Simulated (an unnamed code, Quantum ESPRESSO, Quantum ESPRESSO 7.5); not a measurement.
# Charging K(110), 4 layers, one monolayer of S on longbridge sites

Aim: potential against charge for K(110), 4 layers, one monolayer of S on longbridge sites facing a metal electrode, and the capacitance that follows.

Method: plane-wave DFT, PBE, GBRV ultrasoft pseudopotentials (geometry by the unnamed code with PAW datasets; geometry under PBE), in Quantum ESPRESSO 7.5.

**1. The starting structure**

The cell holds 5 atoms: 4 K and 1 S. Its edges and angles: a = 4.529 Å, b = 4.529 Å, c = 29.095 Å, α = 90.0°, β = 90.0°, γ = 70.5°. It derives from K. Vacuum lies along c.

**2. Relaxation with the unnamed code**

A relaxation in the unnamed code fixes the structure of this slab for the runs on it.

File input.yaml:

```yaml
crystal:
  lattice:
    - [3.6981684656, -2.615, 0.0]
    - [3.6981684656, 2.615, 0.0]
    - [0.0, 0.0, 29.0945053968]
  atoms:
    - { symbol: K, position: [0.0, 0.0, 0.2680918577] }
    - { symbol: K, position: [0.5, 0.5, 0.3952006851] }
    - { symbol: K, position: [0.0, 0.0, 0.5223095125] }
    - { symbol: K, position: [0.5, 0.5, 0.64941834] }
    - { symbol: S, position: [0.0, 0.0, 0.7053505992] }
kpoints:
  mp_grid: { grid: [6, 6, 1] }
hamiltonian:
  xc: pbe
scf:
  occupations: { method: fermi_dirac, width: 0.1 }
  convergence: { dr2_threshold: 1.0e-08 }
efield:
  axis: 3
  dipole_correction: true
  ramp_position: 0.97
  ramp_width: 0.04
relax:
  f_tol: 0.01
  constraints: [{ sites: [0, 1] }]
output:
  write_potential: true
  write_density: true
  volumetric_format: npy
```

The run is started by

```sh
$ dft run input.yaml --threads 4 --pin off --max-ram 8192MiB --backend cpu --events-out ev --progress --plain --runs-dir out
```

Numbers of over 12 decimals in the logs are rounded to 6 here.

What it wrote:

```text
Engine: dft, x86_64-unknown-linux-gnu
Pseudopotentials: kind: paw
Pseudopotential: K, paw, valence charge 9, recommended cutoff 420 eV (normal), K.paw
Pseudopotential: S, paw, valence charge 6, recommended cutoff 420 eV (normal), S.paw
Functional definition: PBE
  parameter kappa = 0.804
  parameter beta = 0.066725
  exchange = pbe_x(kappa = kappa, mu = beta*pi^2/3)
  correlation = pbe_c(beta = beta)
Crystal: 5 atoms, lattice volume = 562.729 Å³
Basis set: ecut = 420 eV, 11073 PW (Γ), exchange–correlation on 64×64×400 points (8 copies of the dense FFT grid, shifted against one another)
Bands: 26, of which v1, the nominal top of the filled ones, is band 21 counted from 1 (20 counted from 0)
Symmetry: 4 space group operations
Space group: Cmm2 (ITA 35), of the structure as read, at distance tolerance 8.3e-5 Å
k-points: 13 of 36
Non-local potential: K, projectors of the file, l = 0: 3, l = 1: 2, l = 2: 2
Non-local potential: S, projectors of the file, l = 0: 2, l = 1: 2, l = 2: 2
PAW form: soft (Blöchl's): semilocal exchange-correlation on the pseudo side does not see the compensation charge
PAW one-centre angular grid: K, 110 points (default); XC on 64 Gauss nodes
PAW one-centre angular grid: S, 110 points (default); XC on 64 Gauss nodes
Initial density: superposition of atomic densities (neutral atoms: chi_scale 0, normalization atom), corrected by the library's trained network
Initial wavefunctions: pseudopotential atomic-orbital guess
Functional: x = pbe(κ = 0.804, μ = 0.219515), c = pbe(β = 0.066725)
SCF iter   1: F=—  HF=-7052.634835 eV  |F-HF|=—  |Δ(HF+E_count)|=         —  Δρ=4.94e-3  dr2=3.91e0  ethr=1.77e-3  p=-0.426 e·Å  D=-1.37e-1 V/Å  ΔV_dip=3.98 eV  dr2_dipole=2.99e0  V_vac-E_F(+/−)=6.74/2.76 eV  ⟨swp⟩=10.9  Hψ=1921  notcnv=0
efield: sawtooth ramp at fractional position 0.9700 (set: `efield.ramp_position`, or a place that a band, a saddle search or an elastic batch's reference lends), width 0.0400; the density the first Hamiltonian is built on has a dipole p = -0.426 e·Å; the dipole correction subtracts the counter field D = -1.37e-1 V/Å, which shifts the + side's vacuum level by +3.98 eV against the − side's; the planar-averaged density in the ramp window peaks in size at 2.5e-5 e/Å³
preconditioner: auto → LDOS  [metal: Δε(μ)=0.038 eV  Ē_g=1.845 eV  σ=0.100 eV  W_gap=0.09  n_scr=62 (ndim 8)  ℏωp=4.4 eV  f_vac=0.427  D(μ)=5.89/eV (n_scr^D=12)  β→1.0]
SCF iter   2: F=—  HF=-7052.574447 eV  |F-HF|=—  |Δ(HF+E_count)|=   6.04e-2  Δρ=1.61e-3  dr2=1.55e-1  ethr=1.77e-3  p=-0.491 e·Å  D=-1.58e-1 V/Å  ΔV_dip=4.60 eV  dr2_dipole=8.46e-2  V_vac-E_F(+/−)=7.04/2.44 eV  ⟨swp⟩=1.0  Hψ=442  notcnv=0
SCF iter   3: F=—  HF=-7052.571809 eV  |F-HF|=—  |Δ(HF+E_count)|=   2.64e-3  Δρ=7.32e-4  dr2=4.75e-3  ethr=3.70e-4  p=-0.488 e·Å  D=-1.57e-1 V/Å  ΔV_dip=4.57 eV  dr2_dipole=2.21e-3  V_vac-E_F(+/−)=7.01/2.44 eV  ⟨swp⟩=1.0  Hψ=338  notcnv=0
SCF iter   4: F=—  HF=-7052.571155 eV  |F-HF|=—  |Δ(HF+E_count)|=   6.54e-4  Δρ=1.03e-4  dr2=1.92e-4  ethr=1.13e-5  p=-0.491 e·Å  D=-1.58e-1 V/Å  ΔV_dip=4.59 eV  dr2_dipole=1.48e-5  V_vac-E_F(+/−)=7.03/2.44 eV  ⟨swp⟩=2.0  Hψ=392  notcnv=0
SCF iter   5: F=—  HF=-7052.571158 eV  |F-HF|=—  |Δ(HF+E_count)|=   3.60e-6  Δρ=8.23e-5  dr2=2.53e-4  ethr=4.58e-7  p=-0.493 e·Å  D=-1.59e-1 V/Å  ΔV_dip=4.62 eV  dr2_dipole=1.31e-4  V_vac-E_F(+/−)=7.04/2.43 eV  ⟨swp⟩=2.1  Hψ=471  notcnv=0
SCF iter   6: F=—  HF=-7052.571153 eV  |F-HF|=—  |Δ(HF+E_count)|=   5.35e-6  Δρ=2.53e-5  dr2=2.90e-5  ethr=4.58e-7  p=-0.494 e·Å  D=-1.59e-1 V/Å  ΔV_dip=4.62 eV  dr2_dipole=1.80e-5  V_vac-E_F(+/−)=7.05/2.43 eV  ⟨swp⟩=2.0  Hψ=351  notcnv=0
SCF iter   7: F=—  HF=-7052.571233 eV  |F-HF|=—  |Δ(HF+E_count)|=   7.95e-5  Δρ=5.64e-6  dr2=2.45e-6  ethr=6.90e-8  p=-0.494 e·Å  D=-1.59e-1 V/Å  ΔV_dip=4.62 eV  dr2_dipole=1.83e-6  V_vac-E_F(+/−)=7.05/2.43 eV  ⟨swp⟩=1.0  Hψ=338  notcnv=0
SCF iter   8: F=—  HF=-7052.571246 eV  |F-HF|=—  |Δ(HF+E_count)|=   1.32e-5  Δρ=2.72e-6  dr2=5.89e-8  ethr=5.82e-9  p=-0.494 e·Å  D=-1.59e-1 V/Å  ΔV_dip=4.62 eV  dr2_dipole=2.78e-9  V_vac-E_F(+/−)=7.05/2.43 eV  ⟨swp⟩=2.0  Hψ=410  notcnv=0
SCF iter   9: F=—  HF=-7052.571246 eV  |F-HF|=—  |Δ(HF+E_count)|=   3.55e-8  Δρ=1.36e-6  dr2=2.83e-8  ethr=2.38e-11  p=-0.494 e·Å  D=-1.59e-1 V/Å  ΔV_dip=4.62 eV  dr2_dipole=1.27e-8  V_vac-E_F(+/−)=7.05/2.43 eV  ⟨swp⟩=10.2  Hψ=2412  notcnv=0
SCF iter  10: F=-7052.571246 eV  HF=-7052.571246 eV  |F-HF|=1.07e-9  |Δ(HF+E_count)|=   3.96e-9  Δρ=2.90e-7  dr2=1.51e-9  ethr=2.38e-11  p=-0.494 e·Å  D=-1.59e-1 V/Å  ΔV_dip=4.62 eV  dr2_dipole=3.53e-10  V_vac-E_F(+/−)=7.05/2.43 eV  ⟨swp⟩=7.5  Hψ=1902  notcnv=0
SCF 1 converged in 10 iterations: F = -7052.571246 eV  dr2 = 1.51e-9
  greatest PAW one-centre occupation: 0.988 electrons in one spin orbital (limit 2), on the K atom at site 2 (counted from 0), in its partial waves of l = 0
relax step   1: F+E_penalty+E_count = -7052.57124580 eV  Δ(F+E_penalty+E_count) = +0.000e0 eV  max|allowed force component| = 8.223e-1 eV/Å  Δτ_max = 0.0000 Å  (10 SCF iters, accepted)
Initial density: handed on by an earlier stage of this run
Initial wavefunctions: those handed on with the density
SCF iter   1: F=—  HF=-7052.813051 eV  |F-HF|=—  |Δ(HF+E_count)|=         —  Δρ=4.05e-3  dr2=1.92e0  ethr=3.10e-3  p=-0.494 e·Å  D=-1.59e-1 V/Å  ΔV_dip=4.62 eV  dr2_dipole=1.14e0  V_vac-E_F(+/−)=7.18/2.55 eV  ⟨swp⟩=3.2  Hψ=787  notcnv=0
efield: sawtooth ramp at fractional position 0.9700 (set: `efield.ramp_position`, or a place that a band, a saddle search or an elastic batch's reference lends), width 0.0400; the density the first Hamiltonian is built on has a dipole p = -0.494 e·Å; the dipole correction subtracts the counter field D = -1.59e-1 V/Å, which shifts the + side's vacuum level by +4.62 eV against the − side's; the planar-averaged density in the ramp window peaks in size at 4.3e-6 e/Å³
preconditioner: auto → LDOS  [metal: Δε(μ)=0.048 eV  Ē_g=1.826 eV  σ=0.100 eV  W_gap=0.12  n_scr=62 (ndim 8)  ℏωp=4.4 eV  f_vac=0.431  D(μ)=6.34/eV (n_scr^D=12)  β→1.0]
SCF iter   2: F=—  HF=-7052.771619 eV  |F-HF|=—  |Δ(HF+E_count)|=   4.14e-2  Δρ=1.07e-3  dr2=9.25e-3  ethr=3.10e-3  p=-0.490 e·Å  D=-1.58e-1 V/Å  ΔV_dip=4.58 eV  dr2_dipole=1.04e-3  V_vac-E_F(+/−)=7.03/2.44 eV  ⟨swp⟩=1.0  Hψ=442  notcnv=0
SCF iter   3: F=—  HF=-7052.772243 eV  |F-HF|=—  |Δ(HF+E_count)|=   6.24e-4  Δρ=9.21e-4  dr2=5.36e-3  ethr=2.20e-5  p=-0.487 e·Å  D=-1.57e-1 V/Å  ΔV_dip=4.55 eV  dr2_dipole=8.23e-4  V_vac-E_F(+/−)=6.98/2.43 eV  ⟨swp⟩=2.0  Hψ=415  notcnv=0
[...]
relax step   8: F+E_penalty+E_count = -7053.87625362 eV  Δ(F+E_penalty+E_count) = -2.729e-1 eV  max|allowed force component| = 1.046e0 eV/Å  Δτ_max = 0.1950 Å  (9 SCF iters, accepted)
relax step   9: F+E_penalty+E_count = -7054.17655139 eV  Δ(F+E_penalty+E_count) = -3.003e-1 eV  max|allowed force component| = 1.042e0 eV/Å  Δτ_max = 0.1950 Å  (10 SCF iters, accepted)
relax step  10: F+E_penalty+E_count = -7054.41147329 eV  Δ(F+E_penalty+E_count) = -2.349e-1 eV  max|allowed force component| = 5.169e-1 eV/Å  Δτ_max = 0.1950 Å  (10 SCF iters, accepted)
relax step  11: F+E_penalty+E_count = -7054.45458131 eV  Δ(F+E_penalty+E_count) = -4.311e-2 eV  max|allowed force component| = 1.934e-1 eV/Å  Δτ_max = 0.2000 Å  (9 SCF iters, accepted)
relax step  12: F+E_penalty+E_count = -7054.45064653 eV  Δ(F+E_penalty+E_count) = +3.935e-3 eV  max|allowed force component| = 3.282e-1 eV/Å  Δτ_max = 0.1943 Å  (9 SCF iters, rejected (line search))
relax step  13: F+E_penalty+E_count = -7054.46096240 eV  Δ(F+E_penalty+E_count) = -6.381e-3 eV  max|allowed force component| = 2.953e-2 eV/Å  Δτ_max = 0.0955 Å  (9 SCF iters, accepted)
relax step  14: F+E_penalty+E_count = -7054.46395017 eV  Δ(F+E_penalty+E_count) = -2.988e-3 eV  max|allowed force component| = 2.171e-2 eV/Å  Δτ_max = 0.0996 Å  (9 SCF iters, accepted)
SCF iter   1: F=—  HF=-7054.479225 eV  |F-HF|=—  |Δ(HF+E_count)|=         —  Δρ=2.00e-3  dr2=8.96e-2  ethr=2.58e-3  p=-0.017 e·Å  D=-5.41e-3 V/Å  ΔV_dip=0.16 eV  dr2_dipole=1.03e-3  V_vac-E_F(+/−)=2.54/2.38 eV  ⟨swp⟩=4.0  Hψ=919  notcnv=0
efield: sawtooth ramp at fractional position 0.9700 (set: `efield.ramp_position`, or a place that a band, a saddle search or an elastic batch's reference lends), width 0.0400; the density the first Hamiltonian is built on has a dipole p = -0.017 e·Å; the dipole correction subtracts the counter field D = -5.41e-3 V/Å, which shifts the + side's vacuum level by +0.16 eV against the − side's; the planar-averaged density in the ramp window peaks in size at 4.1e-6 e/Å³
preconditioner: auto → LDOS  [metal: Δε(μ)=0.006 eV  Ē_g=2.112 eV  σ=0.100 eV  W_gap=0.01  n_scr=62 (ndim 8)  ℏωp=4.4 eV  f_vac=0.471  D(μ)=4.38/eV (n_scr^D=10)  β→1.0]
SCF iter   2: F=—  HF=-7054.465194 eV  |F-HF|=—  |Δ(HF+E_count)|=   1.40e-2  Δρ=1.34e-3  dr2=1.81e-2  ethr=2.13e-4  p=-0.001 e·Å  D=-1.69e-4 V/Å  ΔV_dip=0.00 eV  dr2_dipole=7.09e-3  V_vac-E_F(+/−)=2.39/2.38 eV  ⟨swp⟩=2.5  Hψ=620  notcnv=0
SCF iter   3: F=—  HF=-7054.466186 eV  |F-HF|=—  |Δ(HF+E_count)|=   9.92e-4  Δρ=4.90e-4  dr2=3.81e-3  ethr=4.31e-5  p=-0.021 e·Å  D=-6.71e-3 V/Å  ΔV_dip=0.20 eV  dr2_dipole=1.87e-4  V_vac-E_F(+/−)=2.56/2.37 eV  ⟨swp⟩=2.0  Hψ=502  notcnv=0
SCF iter   4: F=—  HF=-7054.465587 eV  |F-HF|=—  |Δ(HF+E_count)|=   5.99e-4  Δρ=1.18e-4  dr2=9.22e-5  ethr=9.07e-6  p=-0.020 e·Å  D=-6.44e-3 V/Å  ΔV_dip=0.19 eV  dr2_dipole=9.15e-7  V_vac-E_F(+/−)=2.54/2.36 eV  ⟨swp⟩=2.0  Hψ=482  notcnv=0
SCF iter   5: F=—  HF=-7054.465601 eV  |F-HF|=—  |Δ(HF+E_count)|=   1.38e-5  Δρ=3.51e-5  dr2=1.21e-5  ethr=2.19e-7  p=-0.021 e·Å  D=-6.60e-3 V/Å  ΔV_dip=0.19 eV  dr2_dipole=6.81e-7  V_vac-E_F(+/−)=2.55/2.36 eV  ⟨swp⟩=2.0  Hψ=533  notcnv=0
SCF iter   6: F=—  HF=-7054.465601 eV  |F-HF|=—  |Δ(HF+E_count)|=   2.64e-7  Δρ=1.38e-5  dr2=2.93e-6  ethr=2.88e-8  p=-0.020 e·Å  D=-6.54e-3 V/Å  ΔV_dip=0.19 eV  dr2_dipole=3.35e-9  V_vac-E_F(+/−)=2.55/2.36 eV  ⟨swp⟩=2.0  Hψ=440  notcnv=0
SCF iter   7: F=—  HF=-7054.465615 eV  |F-HF|=—  |Δ(HF+E_count)|=   1.38e-5  Δρ=7.12e-6  dr2=3.60e-7  ethr=6.97e-9  p=-0.020 e·Å  D=-6.56e-3 V/Å  ΔV_dip=0.19 eV  dr2_dipole=5.62e-10  V_vac-E_F(+/−)=2.55/2.36 eV  ⟨swp⟩=2.0  Hψ=480  notcnv=0
SCF iter   8: F=—  HF=-7054.465615 eV  |F-HF|=—  |Δ(HF+E_count)|=   1.57e-7  Δρ=1.03e-6  dr2=3.12e-8  ethr=8.56e-10  p=-0.020 e·Å  D=-6.55e-3 V/Å  ΔV_dip=0.19 eV  dr2_dipole=1.31e-8  V_vac-E_F(+/−)=2.55/2.36 eV  ⟨swp⟩=2.0  Hψ=598  notcnv=0
SCF iter   9: F=-7054.465615 eV  HF=-7054.465615 eV  |F-HF|=1.62e-9  |Δ(HF+E_count)|=   6.63e-9  Δρ=6.01e-7  dr2=5.65e-9  ethr=2.38e-11  p=-0.020 e·Å  D=-6.55e-3 V/Å  ΔV_dip=0.19 eV  dr2_dipole=2.95e-10  V_vac-E_F(+/−)=2.55/2.36 eV  ⟨swp⟩=8.6  Hψ=1955  notcnv=0
SCF 15 converged in 9 iterations: F = -7054.465615 eV  dr2 = 5.65e-9
relax step  15: F+E_penalty+E_count = -7054.46561480 eV  Δ(F+E_penalty+E_count) = -1.665e-3 eV  max|allowed force component| = 7.798e-4 eV/Å  Δτ_max = 0.1461 Å  (9 SCF iters, accepted)
NSCF: frozen V_eff on 13 k-points
the band table was solved once a step of the walk had ended and its energy, with any forces and stress, was formed, with the checks that follow a solve (1927 applications of the Hamiltonian). They found nothing against the state; the energy, forces and stress were not computed again (output.eigenvalues in the input reference)
WARN: The output density's exchange-correlation potential varies sharply where the density is thin. Do not read a vacuum level from v_tot or v_xc, or from such a field of the output density. On a cell that repeats whose density bears no net charge and no dipole along the vacuum's axis use v_es (v_loc + v_h of the components); under efield.dipole_correction with no amplitude use v_es + v_field, which holds any externa [...]
SCF converged after 9 iterations
Free energy (F): -7054.465615 eV
Harris-Foulkes:  -7054.465615 eV  (|F-HF|=1.62e-9)
Internal energy: -7054.318533 eV  (E = F + TS)
E sigma→0 (E₀):  -7054.392074 eV
Entropy (-TS):   -0.147082 eV (-29.416 meV/atom)
Fermi energy:    -0.284034 eV
Dipole field:    D = -0.006539 V/Å  (p = -0.020336 e·Å, saw-weighted, corrected)
Work function:   Φ+ = 2.5458 eV   Φ− = 2.3555 eV
Levels:          The Fermi level and band energies are counted from a zero that moves with the ramp; work functions are not
--- Per-component energies (eV) ---
  E_band       = -642.897868
  E_kinetic    = 1118.874980
  E_local      = -12735.001877  (includes V_loc(G=0)·N_el)
  E_nonlocal   = 80.122951
  E_hartree    = 5877.968530
  E_xc         = -634.218525
  E_vxc        = -742.228033  (∫ρ·V_xc dr)
  E_paw        = -3727.717643  (= ΣΔE_a)
  E_vpaw       = -120.588249  (= ΣTr[D̂ρ^β])
  E_aug_tail   = -0.000011  (compensation charges beyond the density's cutoff)
  E_efield     = 0.000066  (sawtooth field / dipole correction)
  E_vefield    = -0.015007  (∫n·V_field dr)
  E_ewald      = 2965.652996
  E_smearing   = -0.147082  (= −TS)
  E_closure    = 0.000000  (closes the sum)
  Σ components = -7054.465615   (vs F -7054.465615, Δ=0.00e0)
--- Forces (eV/Å), atoms counted from 1 ---
  atom   1  K      0.00000000     0.00000000    -0.01185735
  atom   2  K     -0.00000000     0.00000000     0.01096837
  atom   3  K     -0.00000000     0.00000000     0.00069103
  atom   4  K      0.00000000     0.00000000    -0.00055915
  atom   5  S     -0.00000000     0.00000000     0.00077980
  max |Σ_I F_I| component: 2.27e-5 eV/Å
--- Band table (eV; the first three rows and the last of 13) ---
  k-point 0: bands = [... 17 lower, -2.2281, -1.5640, -1.1306, -0.3842, -0.1794, -0.1580, 0.8538, 1.4820, ... 1 higher]
  k-point 1: bands = [... 17 lower, -1.9719, -1.3811, -0.9770, -0.6339, -0.2847, 0.0471, 1.0847, 1.7284, ... 1 higher]
  k-point 2: bands = [... 17 lower, -1.2581, -1.1648, -0.9872, -0.4155, -0.3536, 0.6220, 1.2018, 1.7235, ... 1 higher]
  k-point 12: bands = [... 17 lower, -1.2120, -0.9657, -0.7470, 0.4447, 0.5496, 1.0336, 1.1433, 1.7301, ... 1 higher]
--- Relaxed structure (15 steps of the walk, 14 accepted, 0 SCFs on fresh bases) ---
  F+E_penalty+E_count = -7054.46561480 eV   max|allowed force component| = 7.798e-4 eV/Å
  atoms:
    - { symbol: K, position: [0.0, 0.0, 0.268092] }
    - { symbol: K, position: [0.5, 0.5, 0.395201] }
    - { symbol: K, position: [-1.8678258008993805e-18, -1.8678258008993775e-18, 0.530863] }
    - { symbol: K, position: [0.5, 0.5, 0.665538] }
    - { symbol: S, position: [1.7065768881035383e-17, 1.7065768881035352e-17, 0.627197] }
```

Wall time 84 s (4 threads of Intel Xeon Platinum 8259CL at 2.50GHz (Skylake/Cascade Lake), shared host); peak memory 0.92 GiB; 5.2 min of CPU time.

The steps of the relaxation:

```
step  energy less that of the first step (eV)  largest force component (eV/Å)
   1                                   0.0000                          0.8223
   2                                  -0.2001                          0.6226
   3                                  -0.3610                          0.4393
   4                                  -0.4795                          0.4477
   5                                  -0.6174                          0.5976
   6                                  -0.8016                          0.7656
   7                                  -1.0321                          0.9158
   8                                  -1.3050                          1.0462
   9                                  -1.6053                          1.0419
  10                                  -1.8402                          0.5169
  11                                  -1.8833                          0.1934
  12                                  -1.8794                          0.3282
  13                                  -1.8897                          0.0295
  14                                  -1.8927                          0.0217
  15                                  -1.8944                          0.0008
```

Relaxation step 12 was tried and not accepted.

Forces are held to the 4 operations that the run works with; a distortion that breaks them can't arise in this run.

The atoms that moved most (Å):

| atom | dx | dy | dz | length |
| --- | --- | --- | --- | --- |
| S5 | 0.000 | 0.000 | -2.274 | 2.274 |
| K4 | 0.000 | 0.000 | 0.469 | 0.469 |
| K3 | 0.000 | 0.000 | 0.249 | 0.249 |

Final coordinates:

```xyz
5
Lattice="3.6982 -2.6150 0.0000 3.6982 2.6150 0.0000 0.0000 0.0000 29.0945" Properties=species:S:1:pos:R:3
K     0.0000    0.0000    7.8000
K     3.6982    0.0000   11.4982
K     0.0000    0.0000   15.4452
K     3.6982    0.0000   19.3635
S     0.0000    0.0000   18.2480
```

The relaxation lowers the energy by 379 meV an atom. Held were the atoms numbered 1 and 2; the forces quoted are those on the free ones.

Read from the output:

* free energy: -7054.4656 eV
* energy at zero smearing: -7054.3921 eV
* smearing term TS: 0.1471 eV
* Fermi energy: -0.2840 eV
* symmetry operations: 4
* work function of the upper face: 2.546 eV
* work function of the lower face: 2.355 eV
* dipole along the normal: -0.02034 e·Å

(Continued in part 2 of 6.)

[Logs are printed without paths, hosts, clocks, repeated set-up lines and the standing remarks that a program may print on its own settings, such as how far it seeks lower states.]

[Hosts, paths, dates, database ids (printed as entryN), source tags and the programs' standing remarks are cut or masked in the printed files.]

[Maps of the electrostatic potential energy from the unnamed code leave out the sawtooth potential of an applied field or a dipole correction, so their vacuum need not be flat; planar profiles and work functions include it.]
